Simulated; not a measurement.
## ThGeO4 in the zircon structure

Method: PBE, scalar-relativistic; no spin polarisation; PAW, 420 eV, 4×4×4 k-mesh, Gaussian smearing of 0.05 eV. The datasets are the program's generated set soft_2.

```yaml
crystal:
  lattice:
    - [-3.65388, 3.65388, 3.29864]
    - [3.65388, -3.65388, 3.29864]
    - [3.65388, 3.65388, -3.29864]
  atoms:
    - { symbol: Ge, position: [0.50000, 0.50000, 0.00000] }
    - { symbol: Ge, position: [0.25000, 0.75000, 0.50000] }
    - { symbol: Th, position: [0.75000, 0.25000, 0.50000] }
    - { symbol: Th, position: [0.00000, 0.00000, 0.00000] }
    - { symbol: O, position: [0.13880, 0.32088, 0.81793] }
    - { symbol: O, position: [0.61120, 0.92912, 0.68207] }
    - { symbol: O, position: [0.24705, 0.92912, 0.31793] }
    - { symbol: O, position: [0.50295, 0.32088, 0.18207] }
    - { symbol: O, position: [0.67912, 0.86120, 0.18207] }
    - { symbol: O, position: [0.07088, 0.75295, 0.68207] }
    - { symbol: O, position: [0.07088, 0.38880, 0.31793] }
    - { symbol: O, position: [0.67912, 0.49705, 0.81793] }
```

The start was a prototype's sites filled with these elements; the Crystallography Open Database holds the compound in this structure.

Cell and atoms are those of this level's equilibrium.

Path: Γ–X–M–Γ–Z | Z0–M | X–P–N–Γ, with Γ = (0.000, 0.000, 0.000), X = (0.000, 0.000, 0.500), M = (-0.500, 0.500, 0.500), Z = (0.454, 0.454, -0.454), Z0 = (-0.454, 0.546, 0.454), P = (0.250, 0.250, 0.250), N = (0.000, 0.500, 0.000) in reciprocal vectors of the calculation's cell.

Problem. Is it a metal or an insulator, and if it has a gap, where are the band edges on this path?

Solution. An insulator with a gap of 3.88 eV on the path, the valence band topping at M and the conduction band bottoming at Γ; the smallest direct gap is 4.03 eV.

Bands as a text map, energy in eV from the Fermi level (dashes), each leg drawn with the same width:
```
  2.79 |    *       *    *  ***             *****   
  2.57 |   *              **                        
  2.36 |             *                           *  
  2.14 |  *           * *                         * 
  1.93 |**             *                           *
  1.71 |                                            
  1.50 |                                            
  1.29 |                                            
  1.07 |                                            
  0.86 |                                            
  0.64 |                                            
  0.43 |                                            
  0.21 |                                            
  0.00 |--------------------------------------------
 -0.21 |                                            
 -0.43 |                                            
 -0.64 |                                            
 -0.86 |                                            
 -1.07 |                                            
 -1.29 |                                            
 -1.50 |                                            
 -1.71 |                                            
 -1.93 |         *****   ***********         *****  
 -2.14 |***           ****               ***********
 -2.36 |*****   *  ****** *           ***       ****
 -2.57 |*********  ******* *        ***** **********
 -2.79 |********************************************
 -3.00 |***** **********************  **  *    * ***
        Γ    X    M    Γ    ZZ     MX    P    N    Γ
```

Within 0.6 eV of the edges the projected states are 95 % O 2p at the top of the valence band and 27 % Ge 4s at the bottom of the conduction band. The conduction edge mixes several shells, so no single label fits the gap.

Kohn–Sham gaps of semilocal functionals lie under measured ones, often by a third or more. Scalar-relativistic only: spin–orbit splittings of the heavy atoms' levels are missing.

Timing: a run of the PBE single point behind this (12 atoms in its input) needed 24 s on 8 threads (processor not recorded). The program was a development build.
